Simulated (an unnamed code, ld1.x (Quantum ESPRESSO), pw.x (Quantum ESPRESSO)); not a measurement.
## Au (Z = 79): does the TM potential hold in the solid?

gold (Au), norm-conserving Troullier–Martins (Kleinman–Bylander form), made with ld1.x (Quantum ESPRESSO) 7.5 (PBEsol, scalar-relativistic). Core [Xe] 4f14, reference 5d10 6s1 6p0. Waves: 6s (bound): rc 1.70 bohr; 6p (bound, empty): rc 3.85 bohr; 5d (bound): rc 2.30 bohr. Local part: the d channel. Core correction: a·sin(br)/r model core inside 1.05 bohr.

Atomic tests: cutoffs needed: 40 Ry and 70 Ry (the cutoffs (Ry, on a coarse ladder) from which the occupation-weighted sum of valence levels, in a spherical-Bessel basis at the reference potential, stays within 10 and 1 mRy of its value at 400 Ry); ghost test: ghost states, extra bound levels that the all-electron valence spectrum of the same l lacks: s at -42.0 eV, p at -4.7 eV; a true bound ghost makes a file unfit for plane-wave use (spherical-Bessel basis up to 400 Ry, 20 bohr box); configuration tests: 1 of 7 tests not solved or not reliable.

Crystal test: bcc Au in pw.x 7.5, no spin, 14³ k-points, Fermi–Dirac smearing 0.01 Ry, cutoffs 85/340 Ry. The reference is all-electron LAPW (unnamed code) with the same functional, mesh and smearing; V0 and B0 come from Birch–Murnaghan fits to the pressures at five volumes. Errors are pseudo minus all-electron; Δ is the rms difference of the E(V) curves that follow from these fits, minima aligned, over ±6 % about the mean V0. Mesh and smearing are coarse, so the numbers serve the comparison and aren't converged zero-temperature values; the lattice is a test structure that the element need not adopt.

All-electron: a0 = 3.242 Å (V0 = 17.04 Å³/atom), B0 = 172.0 GPa.

Q: How far does the potential miss the all-electron equation of state?

A: mean pressure error (GPa): -49.36. The pressure does not cross zero within the volumes sampled, so no fit is given. The largest radius (3.85 bohr) exceeds half the bond length (2.65 bohr), so the spheres overlap, which is one possible source of error among others. This is a poor potential for the solid. Note: ghost states, extra bound levels that the all-electron valence spectrum of the same l lacks: s at -42.0 eV, p at -4.7 eV. A true bound ghost makes a file unfit for plane-wave use. Atomic configuration tests: 1 of 7 tests not solved or not reliable.

```csv
V (Å³/atom),P all-electron (GPa),P pseudo (GPa)
16.197,10.12,-43.56
16.623,4.57,-46.77
17.049,-0.10,-49.30
17.475,-4.04,-51.25
17.901,-7.35,-52.71
```

Q: At the middle volume, how do free energy and pressure move when the wave cutoff is lowered (ecutrho kept at four times it)?

A:

```
cutoff (Ry)  shift of F (meV/atom)  shift of P (GPa)
         38                 +867.6            -13.43
         51                 +145.6             -8.43
         68                  +31.4             -0.67
```

The run at the middle volume (104 k-points, 10 iterations) took about 13 s on one core of a shared host (Intel(R) Xeon(R) 6975P-C, 192 threads, 378 GiB, load 49).
